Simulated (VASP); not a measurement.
## VASP 6.6.1 run: YP

INCAR

```
ISIF = 3
EDIFF = 1E-7
NELM = 88
SIGMA = 0.02
GGA = PE
NBANDS = 15
LCHARG = .FALSE.
LWAVE = .FALSE.
ENCUT = 220
NSW = 30
IBRION = 2
LASPH = .TRUE.
LREAL = .FALSE.
PREC = Low
EDIFFG = -5E-3
ISMEAR = -1
```

KPOINTS

```
KPOINTS created by Atomic Simulation Environment
0
Gamma
6 6 6
0 0 0
```

POSCAR

```
Y  P
 1.0000000000000000
     0.0000000000000000    3.0844890000000000    3.0844890000000000
     3.0844890000000000    0.0000000000000000    3.0844890000000000
     3.0844890000000000    3.0844890000000000    0.0000000000000000
 Y   P
   1   1
Cartesian
  0.0000000000000000  0.0000000000000000  0.0000000000000000
  3.0844890000000000  3.0844890000000000  3.0844890000000000
```

The recommended PBE PAW datasets give the neutral cell 16 valence electrons.

Command

```
mpirun -np 1 vasp_std
```

Task: How does this run end, and what does it give?

Result: It converged. Results: relaxed cell vector lengths 4.005, 4.005, 4.005 Å; relaxed cell volume 45.44 Å³.

OSZICAR

```
N       E                     dE             d eps       ncg     rms          rms(c)
DAV:   1     0.211669799228E+02    0.21167E+02   -0.45839E+03   496   0.521E+02
DAV:   2    -0.147220992989E+02   -0.35889E+02   -0.33893E+02   669   0.125E+02
DAV:   3    -0.161124081148E+02   -0.13903E+01   -0.13834E+01   630   0.205E+01
DAV:   4    -0.161504703535E+02   -0.38062E-01   -0.38054E-01   668   0.367E+00
DAV:   5    -0.161514933416E+02   -0.10230E-02   -0.10230E-02   644   0.538E-01    0.179E+01
DAV:   6    -0.145465262568E+02    0.16050E+01   -0.20745E+00   502   0.770E+00    0.162E+01
DAV:   7    -0.144668277982E+02    0.79698E-01   -0.37137E-01   661   0.348E+00    0.911E+00
DAV:   8    -0.144683537028E+02   -0.15259E-02   -0.12202E-01   557   0.156E+00    0.741E-01
DAV:   9    -0.144611006571E+02    0.72530E-02   -0.43565E-02   538   0.118E+00    0.524E-01
DAV:  10    -0.144586099775E+02    0.24907E-02   -0.15900E-02   511   0.829E-01    0.288E-01
...
DAV:   1    -0.151605848604E+02   -0.86780E-03   -0.14784E-02   719   0.805E-01    0.219E-01
DAV:   2    -0.151600022968E+02    0.58256E-03   -0.14549E-03   616   0.263E-01    0.130E-01
DAV:   3    -0.151597940709E+02    0.20823E-03   -0.93412E-04   725   0.160E-01    0.113E-01
DAV:   4    -0.151598310656E+02   -0.36995E-04   -0.51694E-05   529   0.539E-02    0.386E-02
DAV:   5    -0.151598365636E+02   -0.54980E-05   -0.45905E-05   748   0.288E-02    0.763E-03
DAV:   6    -0.151598385616E+02   -0.19980E-05   -0.25645E-06   693   0.964E-03    0.432E-03
DAV:   7    -0.151598390065E+02   -0.44496E-06   -0.29925E-07   550   0.311E-03    0.151E-03
DAV:   8    -0.151598391483E+02   -0.14173E-06   -0.22171E-08   345   0.108E-03    0.216E-04
DAV:   9    -0.151598391432E+02    0.50202E-08   -0.58294E-09   254   0.398E-04
   6 F= -.15159839E+02 E0= -.15159821E+02  d E =-.231607E-03
```

| ionic step | ΔE (meV/atom) | volume (Å³) | largest force (eV/Å) | pressure (GPa) | electronic steps |
| --- | --- | --- | --- | --- | --- |
| 1 | 0.0 | 58.69 | 0.000 | -13.74 | 18 |
| 2 | -234.7 | 39.81 | 0.000 | 14.49 | 13 |
| 3 | -351.3 | 45.49 | 0.000 | -0.09 | 11 |
| 4 | -351.2 | 45.25 | 0.000 | 0.39 | 9 |
| 5 | -351.3 | 45.58 | 0.000 | -0.27 | 8 |
| 6 | -351.4 | 45.44 | 0.000 | 0.00 | 9 |

One setting is odd (cell relaxed at a low cutoff), but here it hardly changes the result.

On sound settings the PBE relaxation ends at 45.63 Å³.

Cost: the VASP run behind this (2 atoms in its input) took 20 s (wall time) on one MPI rank of Intel Xeon Platinum 8488C. The host was shared with other jobs, which can slow a run.
